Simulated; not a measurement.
This guess for Ca3Yb is about to be relaxed.

```
Ca Yb
1.0
     3.00754    1.73641    3.34971
    -3.00754    1.73641    3.34971
     0.00000   -3.47281    3.34971
Ca Yb
3 1
Direct
  0.50000 0.50000 0.00000
  0.00000 0.50000 0.50000
  0.50000 0.00000 0.50000
  0.00000 0.00000 0.00000
```

All numbers below come from DFT PBE, scalar-relativistic, plane waves, PAW. Cutoff 420 eV, Gaussian smearing, Γ-centred meshes. Cell and atoms relax first on a coarse mesh, the cell is then made exact in the group found at 0.06 to 0.08 Å, and last on a converged mesh; the steps can't lower the symmetry of their start. No spin polarisation.

A guess keeps its type if space group and coordination stay and the shape of the cell changes little (axis ratios within about 15 %, angles within 6°); the volume may change.

**Question.** Will the relaxed cell still be of the starting type?

**Answer.** It doesn't keep its type. The symmetry goes from R-3m (No. 166) to Pm-3m (No. 221). The end has the Cu3Au (L1_2) type. The volume per atom grows by 55.8 %, from 26.2 to 40.9 Å³. The shortest distance goes from 3.01 Å (Ca–Yb and Ca–Ca) to 3.87 Å (Ca–Yb and Ca–Ca). Counting neighbours within 15 % of an atom's shortest distance, the start has Ca 6, Yb 6 and the end Ca 12, Yb 12. In detail, at the end around Ca lie 4 Yb at 3.87 Å and 8 Ca at 3.87 Å; Yb is surrounded by 12 Ca at 3.87 Å.

```
Ca Yb
1.0
     5.46899    0.00000    0.00000
     0.00000    5.46899    0.00000
     0.00000    0.00000    5.46899
Ca Yb
3 1
Direct
  0.50000 0.00000 0.50000
  0.50000 0.50000 0.00000
  0.00000 0.50000 0.50000
  0.00000 0.00000 0.00000
```

Energies over the elements count from the elements' standard structures at the same level, with no fitted energy shifts.

**Question.** At what energy does it end?

**Answer.** +0.03 eV/atom. The formation energy is too near zero to say whether this cell lies below the elements.

The last run used an 8×8×8 mesh for its 4-atom cell and Gaussian smearing of 0.10 eV. For metals, differences of a few meV/atom aren't resolved. The cell is a metal run without spin; a magnetic state may lie lower. The 4f shell of Yb is treated without a Hubbard U. Symmetry constrained the relaxation, so the result can be a saddle point.

Wall times with 4 atoms in the input, where recorded: PBE single point, 19 s; PBE cell relaxation (2 runs), 35 s each. They ran on one thread of Arm Neoverse V2. Launch command: `dft run input.yaml --threads 1 --pin off --max-ram 2560MiB --backend cpu --events-out ev --progress --plain --runs-dir out`. This isn't a like-for-like benchmark. The hosts were shared, and the program was a development build.
